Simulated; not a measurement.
## Energy, volume and coordination in Cd2Se3

The calculation used an electronic-structure code, DFT PBE, scalar-relativistic, plane waves, PAW. All cells share a 420 eV cutoff and Γ-centred k meshes spaced about 0.3 Å⁻¹ or finer (0.25 for metals, 2π included). No spin polarisation.

All energies are static (0 K, no zero-point motion). Rows are sorted by volume; energies count from the lowest form computed. Coordination counts Se atoms around Cd (those within 1.25 times the shortest such distance or 1.15 times the sum of covalent radii, 1.27 where that leaves under three; a slash parts the counts of unlike sites).

```
row                    form    source  atoms  coordination  V (Å³/atom)  gap on mesh (eV)  ΔE (meV/atom)
  1  tetradymite type, R-3m  invented      5          Cd 6         23.8                 0            150
  2                   P-3m1  invented      5          Cd 6         24.3                 0            177
  3                    R-3m  invented      5          Cd 6         26.0                 0              0
  4                   Pn-3m  invented     10          Cd 6         28.3                 0            221
  5                   P-6m2  invented      5        Cd 3/6         30.8                 0            176
  6                    P3m1  invented      5          Cd 4         32.5                 0              ?
```

The cell of row 6:

```xyz
5
Lattice="4.4593 0.0000 0.0000 -2.2296 3.8618 0.0000 0.0000 0.0000 9.4369" Properties=species:S:1:pos:R:3 pbc="T T T"
Cd    0.0000    2.5746    0.8658
Cd    0.0000    0.0000    4.3461
Se    0.0000    2.5746    3.5851
Se    0.0000    0.0000    9.4282
Se    0.0000    0.0000    7.0753
```

Task: Estimate the missing energy, and say where the row ranks.

Result: 202 meV/atom, which puts it above row 2 and below row 4. Counting Se atoms around Cd, row 6 has Cd 4 and the lowest form (row 3) has Cd 6. Row 6 and the lowest form (row 3) both hold Se–Se pairs.

An observed structure of this formula, if there is one, may be missing.

The k mesh leaves some 4 meV/atom of noise in the energy of each metallic cell. Weakly bound directions are ill-defined at this level, which has no dispersion term (R-3m at 23.8 Å³/atom, P-6m2, P-3m1), and this can change margins and order among such cells. The zero gap of R-3m at 26.0 Å³/atom, P-6m2 may come from the functional, which often closes small gaps, or the cell may be a true semimetal. Cells relaxed within their symmetry can be saddle points. Some candidate types were left out of the draw beforehand, so a known form may be missing.

The R-3m form of row 3 lies well below every other cell computed, and neither density nor cadmium coordination explains this: six-coordinate cells span the whole energy range. Electron counting offers a better reason. Cadmium is divalent, its 4d shell being too deep to give up a third electron, so Cd2Se3 balances only as two Cd²⁺, one Se²⁻ and one Se₂²⁻. Selenium pairing therefore probably stabilises row 3, whereas an unpaired tetradymite arrangement would leave holes in the Se 4p band.

Pairing alone is not enough, as row 6 shows at 202 meV/atom. It has the tetrahedral cadmium familiar from CdSe, but one selenium of its pair binds a single cadmium in a straight Cd–Se–Se line. Two-coordinate selenium normally prefers a bent geometry, so this strained environment probably accounts for much of the penalty, and tilting the pair might recover some of it. The ranking does not establish stability against separation into CdSe and selenium.

Timing: 12 of the runs behind this (inputs of 5 to 10 atoms; 1 unconverged or failed) lasted 32 s to 7.5 min of wall time each (median 1.8 min), on one thread of Arm Neoverse V2. Launch command: `dft run input.yaml --threads 1 --pin off --max-ram 2560MiB --backend cpu --events-out ev --progress --plain --runs-dir out`. The hosts were shared, and the program was a development build.
